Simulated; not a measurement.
# Zr3Si: the cost of one run

Computed with an electronic-structure code (DFT PBE, scalar-relativistic, plane waves, PAW, unless a step's input says otherwise).

2 further runs of the same task are left out: 1 for a known fault of the program, 1 that didn't finish. Runs told in other sessions of the task aren't counted.

### Step 1. The system as given

The structure is cubic, space group Pm-3m (No. 221). Conventional cell: a = 4.308 Å, b = 4.308 Å, c = 4.308 Å, α = 90.00°, β = 90.00°, γ = 90.00°. Zr (site symmetry 4/mmm) has 8 Zr at 3.05 Å and 4 Si at 3.05 Å in its first shell of neighbours. Around Si (site symmetry m-3m) lie 12 Zr at 3.05 Å.

Structure file:

```xyz
4
Lattice="4.3083 0.0000 0.0000 0.0000 4.3083 0.0000 0.0000 0.0000 4.3083" Properties=species:S:1:pos:R:3 pbc="T T T"
Zr    0.0000    2.1541    2.1541
Zr    2.1541    2.1541    0.0000
Zr    2.1541    0.0000    2.1541
Si    0.0000    0.0000    0.0000
```

This cell comes from an earlier session at PBE: 19.992 Å³/atom at 0.00 GPa, on a 8×8×8 mesh.

The changes: atom 4 (Si) moved 0.2 Å along y; atom 4 (Si) moved 0.05 Å along y; strain e5 = -0.01, atoms carried along; strain e4 = +0.03, atoms carried along; all atoms moved at random (σ = 0.03 Å), cell strained at random (1 %); all atoms moved at random (σ = 0.15 Å), cell strained at random (1 %).

### Step 2. Atom 4 (Si) moved 0.2 Å along y

input.yaml

```yaml
crystal:
  lattice:
    - [4.3082686465, 0.0, 0.0]
    - [0.0, 4.3082686465, 0.0]
    - [0.0, 0.0, 4.3082686465]
  atoms:
    - { symbol: Zr, position: [0.0, 0.5, 0.5] }
    - { symbol: Zr, position: [0.5, 0.5, 0.0] }
    - { symbol: Zr, position: [0.5, 0.0, 0.5] }
    - { symbol: Si, position: [0.0, 0.0464223604, 0.0] }
basis:
  ecutwfc: 420
  ecutrho_ratio: 4
kpoints:
  mp_grid: { grid: [8, 8, 8] }
hamiltonian:
  xc: pbe
scf:
  occupations: { method: gaussian, width: 0.05 }
output:
  forces: true
  stress: true
  eigenvalues: true
  write_density: true
  write_potential: true
  elf: true
  volumetric_format: npy
```

Command:

```console
$ dft run input.yaml --threads 2 --pin off --max-ram 2662MiB --backend cpu --events-out ev --progress --plain --runs-dir out
```

Q: Estimate wall time and peak memory on 2 threads of Intel Xeon Platinum 8488C (Sapphire Rapids), shared host.

About 4.7 s, with a peak of 0.47 GiB.
